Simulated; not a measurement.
The calculation used DFT PBE, scalar-relativistic, plane waves, PAW. Settings: cutoff 420 eV, Γ-centred meshes spaced at most about 0.3 Å⁻¹, and about 0.25 Å⁻¹ or finer for metals (2π included), Gaussian smearing. No spin polarisation.

All energies are static (0 K, no zero-point motion).

Two forms of Sn5As3 were relaxed alike.

A.

```cif
data_structure
_symmetry_space_group_name_H-M 'P4/mmm'
_symmetry_Int_Tables_number 123
_cell_length_a 3.6541
_cell_length_b 3.6541
_cell_length_c 14.9319
_cell_angle_alpha 90.000
_cell_angle_beta 90.000
_cell_angle_gamma 90.000
_cell_volume 199.37
loop_
_atom_site_label
_atom_site_type_symbol
_atom_site_symmetry_multiplicity
_atom_site_Wyckoff_symbol
_atom_site_fract_x
_atom_site_fract_y
_atom_site_fract_z
_atom_site_occupancy
Sn1 Sn 2 g 0.00000 0.00000 0.85234 1
Sn2 Sn 2 g 0.00000 0.00000 0.38787 1
Sn3 Sn 1 c 0.50000 0.50000 0.00000 1
As1 As 2 h 0.50000 0.50000 0.23501 1
As2 As 1 d 0.50000 0.50000 0.50000 1
```

B.

```cif
data_structure
_symmetry_space_group_name_H-M 'P6_3/mcm'
_symmetry_Int_Tables_number 193
_cell_length_a 8.9456
_cell_length_b 8.9456
_cell_length_c 6.2660
_cell_angle_alpha 90.000
_cell_angle_beta 90.000
_cell_angle_gamma 120.000
_cell_volume 434.25
loop_
_atom_site_label
_atom_site_type_symbol
_atom_site_symmetry_multiplicity
_atom_site_Wyckoff_symbol
_atom_site_fract_x
_atom_site_fract_y
_atom_site_fract_z
_atom_site_occupancy
Sn1 Sn 6 g 0.30806 0.00000 0.25000 1
Sn2 Sn 4 d 0.33333 0.66667 0.00000 1
As1 As 6 g 0.36166 0.36166 0.25000 1
```

Question: Which form is favoured at zero pressure, and by what margin per atom?

Answer: B is lower, by 14 meV/atom. A has space group P4/mmm (No. 123), 24.9 Å³/atom and no gap on its mesh; B has space group P6_3/mcm (No. 193), 27.1 Å³/atom and no gap. Counting As atoms around Sn (those within 1.25 times the shortest such distance or 1.15 times the sum of covalent radii; the shortest distance is added where it is long for a bond; a slash parts the counts of unlike sites), A has Sn 2 from 3.5 Å/4/4+4 from 3.1 Å and B has Sn 5/6 from 3.3 Å. The lower one is the more open, so pressure narrows the difference. Even the lower one lies +0.10 eV/atom against the reference forms of the elements (uncorrected), so neither is stable at this level. In A, Sn on a site of symmetry 4mm has 4 As at 2.89 Å and 9 Sn at 3.40–3.65 Å; Sn on a second site of symmetry 4mm has 4 As at 3.08 Å, 1 Sn at 3.35 Å, 4 As at 3.45 Å and 5 Sn at 3.59–3.65 Å; As on a site of symmetry 4mm is surrounded by 4 Sn at 2.89 Å, 5 Sn at 3.45–3.51 Å, 4 As at 3.65 Å and 1 As at 3.96 Å; 2 more sites not described. In B, Sn on a site of symmetry m2m is surrounded by 5 As at 2.95–3.17 Å and 4 Sn at 3.47 Å; Sn on a site of symmetry 32 is surrounded by 2 Sn at 3.13 Å, 6 As at 3.26 Å and 6 Sn at 3.47 Å; As is surrounded by 9 Sn at 2.95–3.26 Å. Both come from invented guesses. The lowest form computed isn't among them: it has space group Pm-3m (No. 221), 25.7 Å³/atom and lies 94 meV/atom below the best shown.

The k mesh leaves some 4 meV/atom of noise in the energy of each metallic cell. In P4/mmm an odd number of electrons in the primitive cell allows no gap without spin; a larger cell or a magnetic state could open one. Cells relaxed within their symmetry can be saddle points. Some types were kept out of the candidates beforehand, so the set may lack a known form.
